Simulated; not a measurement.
**Sr$_{8}$Au$_{4}$N$_{3}$: input and output**

Input file of the program:

```yaml
crystal:
  lattice:
    - [7.715686, 0.065937, -0.005544]
    - [1.846261, -9.528221, 0.130495]
    - [0.003835, 0.072779, -5.354165]
  atoms:
    - { symbol: Au, position: [0.021297, 0.919667, 0.755364] }
    - { symbol: Au, position: [0.518537, 0.919418, 0.747135] }
    - { symbol: Au, position: [0.48242, 0.081303, 0.258317] }
    - { symbol: Au, position: [0.983187, 0.080334, 0.24294] }
    - { symbol: "N", position: [0.397071, 0.401928, 0.747803] }
    - { symbol: "N", position: [0.902804, 0.402729, 0.748038] }
    - { symbol: "N", position: [0.109124, 0.604458, 0.250597] }
    - { symbol: Sr, position: [0.115607, 0.566215, 0.756494] }
    - { symbol: Sr, position: [0.605843, 0.571808, 0.751785] }
    - { symbol: Sr, position: [0.396765, 0.431808, 0.251079] }
    - { symbol: Sr, position: [0.896074, 0.424403, 0.253004] }
    - { symbol: Sr, position: [0.201846, 0.195888, 0.754582] }
    - { symbol: Sr, position: [0.700972, 0.20075, 0.755109] }
    - { symbol: Sr, position: [0.296467, 0.805719, 0.240441] }
    - { symbol: Sr, position: [0.80464, 0.800476, 0.25152] }
kpoints:
  mp_grid: { grid: [3, 2, 4], shift: [0.5, 0.5, 0.5] }
magnetization:
  spin_polarized: true
scf:
  occupations: { method: fermi_dirac, width: 0.017 }
  lower_state_search: "off"
  max_iter: 200
hamiltonian:
  pseudopotentials: { kind: paw }
  xc: pbe
total_charge: -1
basis:
  ecutwfc: 420
  fft_grid_basis: typed
output:
  forces: true
  stress: true
  eigenvalues: true
  populations: true
  elf: true
  write_potential: true
  volumetric_format: npy
  dos:
    e_range: [-12, 8]
    de: 0.05
    projected: { site_lists: { Au: [Au], "N": ["N"], Sr: [Sr] } }
    method: { smearing: { sigma: 0.1, scheme: gaussian } }
checkpoint:
  read: saved_state
```

The saved state is an earlier solution for the same cell, perhaps on another mesh. No atom carries over 0.3 μB, and the net moment is 0.57 μB a cell; the state need not be the lowest.

Excerpt of what it printed:

```
Pseudopotentials: kind: paw
Pseudopotential: Au, paw, valence charge 19, recommended cutoff 420 eV (normal), Au.paw
Pseudopotential: N, paw, valence charge 5, recommended cutoff 420 eV (normal), N.paw
Pseudopotential: Sr, paw, valence charge 10, recommended cutoff 420 eV (normal), Sr.paw
Functional definition: PBE
  exchange = pbe_x(kappa = kappa, mu = beta*pi^2/3)
  correlation = pbe_c(beta = beta)
Crystal: 15 atoms, lattice volume = 394.198 Å³
Basis set: ecut = 420 eV, 7681 PW (Γ), exchange–correlation on 108×144×72 points (8 copies of the dense FFT grid, shifted against one another)
Bands: 104, of which v1, the nominal top of the filled ones, is band 86 counted from 1 (85 counted from 0)
Symmetry: 1 space group operations
Space group: P1 (ITA 1), of the structure as read, at distance tolerance 7.3e-5 Å
k-points: 12 of 24 (time reversal used)
Initial density: read from a saved state, or passed on in memory by an earlier SCF of this step, an earlier step, the calling program or the single point that the run made first
Functional: x = pbe(κ = 0.804, μ = 0.2195), c = pbe(β = 0.0667)
SCF iter   1: F=—  Δρ=5.43e-4  dr2=9.72e-4  dr2_m=2.23e-5  M=0.599 μB ∫|m|=0.615 μB
SCF iter   2: F=—  Δρ=3.84e-4  dr2=5.43e-4  dr2_m=1.23e-5  M=0.597 μB ∫|m|=0.613 μB
SCF iter   3: F=—  Δρ=6.09e-5  dr2=1.03e-4  dr2_m=4.86e-7  M=0.590 μB ∫|m|=0.606 μB
SCF iter   4: F=—  Δρ=3.90e-5  dr2=2.84e-5  dr2_m=2.60e-7  M=0.587 μB ∫|m|=0.602 μB
SCF iter   5: F=—  Δρ=2.11e-5  dr2=5.74e-6  dr2_m=1.34e-7  M=0.584 μB ∫|m|=0.599 μB
SCF iter   6: F=—  Δρ=7.73e-6  dr2=1.35e-6  dr2_m=5.66e-8  M=0.580 μB ∫|m|=0.595 μB
SCF iter   7: F=—  Δρ=7.39e-6  dr2=1.32e-6  dr2_m=3.25e-8  M=0.578 μB ∫|m|=0.593 μB
SCF iter   8: F=—  Δρ=2.90e-6  dr2=1.40e-7  dr2_m=1.63e-8  M=0.576 μB ∫|m|=0.591 μB
SCF iter   9: F=-82101.8795 eV  Δρ=1.64e-6  dr2=4.71e-8  dr2_m=5.35e-9  M=0.573 μB ∫|m|=0.588 μB
SCF iter  10: F=-82101.8795 eV  Δρ=8.01e-7  dr2=1.45e-8  dr2_m=8.79e-10  M=0.572 μB ∫|m|=0.586 μB
SCF iter  11: F=-82101.8795 eV  Δρ=7.43e-7  dr2=1.29e-8  dr2_m=2.30e-10  M=0.571 μB ∫|m|=0.585 μB
SCF iter  12: F=-82101.8795 eV  Δρ=3.61e-7  dr2=3.36e-9  dr2_m=3.20e-11  M=0.570 μB ∫|m|=0.585 μB
Magnetization: 0.5704 μB (86.2852 up, 85.7148 down)
Absolute magnetization: 0.5881 μB (∫|ρ↑−ρ↓|, with the PAW one-centre terms)
Spin contamination: 0.0071 ħ² per cell (⟨S²⟩ above its minimum at these occupations)
Per-site moments (μB) at R_I (Å): [(0.0100, 1.2340), (0.0192, 1.2687), (0.0182, 1.2687), (0.0096, 1.2340), (0.0093, 1.0102), (0.0102, 1.0238), (0.0135, 1.0421), (0.0018, 1.0102), (0.0073, 1.0336), (0.0063, 1.0421), (0.0067, 1.0759), (0.0078, 1.1198), (0.0092, 1.1209), (0.0085, 1.0868), (0.0102, 1.1307)]
Free energy (F): -82101.8795 eV
Harris-Foulkes:  -82101.8795 eV  (|F-HF|=2.33e-9)
Internal energy: -82101.8672 eV  (E = F + TS)
E sigma→0 (E₀):  -82101.8734 eV
Entropy (-TS):   -0.0123 eV (-0.821 meV/atom)
Fermi energy:    9.8884 eV
--- Per-component energies (eV) ---
  E_band       = -2224.4465
  E_kinetic    = 4783.5828
  E_local      = -18452.2714  (includes V_loc(G=0)·N_el)
  E_nonlocal   = 2047.4239
  E_hartree    = 6933.1048
  E_xc         = -2489.6570
  E_vxc        = -2639.7378  (∫ρ·V_xc dr)
  E_paw        = -60763.8924  (= ΣΔE_a)
  E_vpaw       = -1829.6585  (= ΣTr[D̂ρ^β])
  E_aug_tail   = 0.0059  (compensation charges beyond the density's cutoff)
  E_ewald      = -14160.1637
  E_smearing   = -0.0123  (= −TS)
  E_deformation_potential = -16.1256  (in the stress; not in F)
--- Forces (eV/Å), atoms counted from 1 ---
  atom   1  Au    -0.0518     0.0463     0.0710
  atom   2  Au     0.0094     0.3357    -0.0090
  atom   3  Au     0.0512     0.0156     0.0528
  atom   4  Au    -0.0339    -0.0502    -0.0807
  atom   5  N      0.7209     0.2284    -0.0853
  atom   6  N     -0.6930     0.1122    -0.0861
  atom   7  N     -0.1111    -0.0732    -0.0348
  atom   8  Sr    -0.2661    -0.7317     0.1246
  atom   9  Sr     0.2132     0.1261     0.0307
  atom  10  Sr    -0.7470     0.6914    -0.0175
  atom  11  Sr     0.8036     0.4322     0.0185
  atom  12  Sr     0.0569    -0.0443     0.1404
  atom  13  Sr    -0.0031     0.1494     0.1462
  atom  14  Sr    -0.6410    -0.6039    -0.1937
  atom  15  Sr     0.6918    -0.6340    -0.0772
--- Stress (GPa, compression-positive) ---
       -1.5226      -0.1472       0.0114
       -0.1472      -1.6080       0.5577
        0.0114       0.5577      -2.4687
  P = ⅓ Tr σ = -1.8664 GPa (-18.664 kbar)
--- Löwdin populations: 15 sites ---
  site symbol       q [e]    m [muB]
     0     Au     19.5007     0.0025
     1     Au     19.5091    -0.0005
     2     Au     19.4965     0.0024
     3     Au     19.4854     0.0040
     4      N      6.7257     0.0146
     5      N      6.7188     0.0165
     6      N      6.7120     0.0180
     7     Sr      8.5496     0.0063
     8     Sr      8.7995     0.0184
     9     Sr      8.6845     0.0269
    10     Sr      8.7162     0.0320
    11     Sr      8.7562     0.0419
    12     Sr      8.7866     0.0379
    13     Sr      8.9459     0.0292
    14     Sr      8.9220     0.0296
  spilling = 0.0215 (of n_electrons = 172.0000)
```

Origin: a cell with a point defect, so it need not be a known compound. Caveats: the k mesh is coarse if the cell is a metal; charged cell with a uniform background.

Cost: the run behind this (15 atoms in its input) took 60 s of wall time on 2 threads (processor not recorded). The program was a development build.
